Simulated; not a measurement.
The elements of this relaxed trial crystal are hidden behind letters.

```
lattice vectors (Å)
  -2.4804    2.7046    2.9469
   2.4804   -2.7046    2.9469
   2.4804    2.7046   -2.9469
fractional positions
X 0.3186 0.8186 0.5000
Z 0.9462 0.2475 0.6988
Z 0.5487 0.2475 0.3012
```

All numbers below come from DFT PBE, scalar-relativistic, plane waves, PAW. The final run on the 3-atom cell used 420 eV, a Γ-centred 10×10×10 mesh, 0.02 eV smearing and no spin polarisation.

* Space group: Imm2 (No. 44)
* Conventional cell: a = 4.961 Å, b = 5.409 Å, c = 5.894 Å
* Volume per atom: 26.36 Å³
* Density: 3.84 g/cm³
* Formation energy: −0.124 eV/atom
* Gap on the 10×10×10 mesh of the 3-atom cell: 0.25 eV

Energies are uncorrected and count from the elements' standard states at the same level.

Q: X is a p-block element of period 5 and Z is a p-block element of period 3. Which elements are they?

A: X = Sn, Z = S, so the formula is SnS2. Density times volume gives a mean mass of 3.84 × 26.36/1.6605 = 61.0 u per atom, and this set has 60.9 u. Sn is surrounded by 2 S at 2.75 Å, 4 S at 3.00 Å and 2 S at 3.53 Å; around S lie 1 S at 2.15 Å, 1 Sn at 2.75 Å, 2 Sn at 3.00 Å, 1 S at 3.26 Å and 1 Sn at 3.53 Å. Other sets within the hints have nearly the same mass, so mass alone doesn't settle it; this one was computed.

Kohn–Sham gaps at this level usually fall short of measured ones. A later test with randomly moved atoms came back to the same energy, though modes that don't fit the test's cell weren't probed.

Wall-clock times with 3 atoms in the input, where recorded: PBE single point, 4.7 s; PBE cell relaxation (2 runs), 1.9 to 3 min each. They ran on one thread of Arm Neoverse V2. Launch command: `dft run input.yaml --threads 1 --pin off --max-ram 2560MiB --backend cpu --events-out ev --progress --plain --runs-dir out`. Each time covers all that its run computed. The hosts were shared, so the times are rough. The program was a development build.
